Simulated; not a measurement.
# ThSb (zincblende): equation of state

An exercise on one series of results from a longer session: the logs are not shown, and one member is left open.

Method: DFT PBE, scalar-relativistic, plane waves, PAW.

2 further runs of the same task are left out: 1 that didn't finish, 1 set aside as unsound or not needed.

## The structure to begin with

The structure is cubic, space group F-43m (No. 216). Conventional cell: a = 7.083 Å, b = 7.083 Å, c = 7.083 Å, α = 90.00°, β = 90.00°, γ = 90.00°. Th (site symmetry -43m) has 4 Sb at 3.07 Å as nearest neighbours. Sb (site symmetry -43m) is surrounded by 4 Th at 3.07 Å.

As a file:

```
CELL_PARAMETERS angstrom
0.00000 3.54156 3.54156
3.54156 0.00000 3.54156
3.54156 3.54156 0.00000
ATOMIC_POSITIONS crystal
Th 0.00000 0.00000 0.00000
Sb 0.25000 0.25000 0.25000
```

An earlier run at PBE left this cell at 44.421 Å³/atom and 0.00 GPa (8×8×8 mesh).

Volume factors to run: 0.980, 1.020, 0.960, 1.040, 1.070, 1.100, 0.945.

The first run:

The input, input.yaml:

```yaml
crystal:
  lattice:
    - [0.0, 3.5177927872, 3.5177927872]
    - [3.5177927872, 0.0, 3.5177927872]
    - [3.5177927872, 3.5177927872, 0.0]
  atoms:
    - { symbol: Th, position: [0.0, 0.0, 0.0] }
    - { symbol: Sb, position: [0.25, 0.25, 0.25] }
basis:
  ecutwfc: 420
  ecutrho_ratio: 4
kpoints:
  mp_grid: { grid: [8, 8, 8] }
hamiltonian:
  xc: pbe
scf:
  occupations: { method: gaussian, width: 0.05 }
output:
  forces: true
  stress: true
  eigenvalues: true
```

The run is started by

```console
dft run input.yaml --threads 2 --pin off --max-ram 3072MiB --backend cpu --events-out ev --progress --plain --runs-dir out
```

Steps of the session up to this table: At 0.980 of the relaxed volume; At 1.020 of the relaxed volume; At 0.960 of the relaxed volume; Scaling the volume by 1.040; Scaling the volume by 1.070; Volume × 1.100; Volume × 0.945.

One table of the session follows, with a row left open; its other results are not shown here.

It belongs to the step «Energy and pressure against volume». 

```
volume (Å³/atom)  energy (meV/atom)  pressure (GPa)
          41.977              21.52            2.97
          42.644              11.06            2.08
          43.532               2.65            0.98
          44.421               0.00            0.00
          45.309               2.52           -0.89
          46.197               9.70           -1.68
          47.530                  ?               ?
          48.863              54.77           -3.63
```

**Question.** Estimate the row for volume (Å³/atom) = 47.530.

Worked estimate for «energy (meV/atom)». A straight line through the neighbours (46.197, 9.70) and (48.863, 54.77) gives 9.70 + (54.77 − 9.70) × (47.530 − 46.197) / (48.863 − 46.197) = 32.23; a parabola fitted to 3 rows on both sides gives 27.83.

**Answer.** energy (meV/atom): 28.20; pressure (GPa): -2.73. In «energy (meV/atom)» the line misses by +4.03 and the parabola by -0.37.

Run times: 8 of the runs behind this (PBE single point; inputs of 2 atoms) needed 2.9 to 23 s of wall time each (median 3 s), on 2 threads of Arm Neoverse V1. The hosts were shared, so the times are rough. The program was a development build.
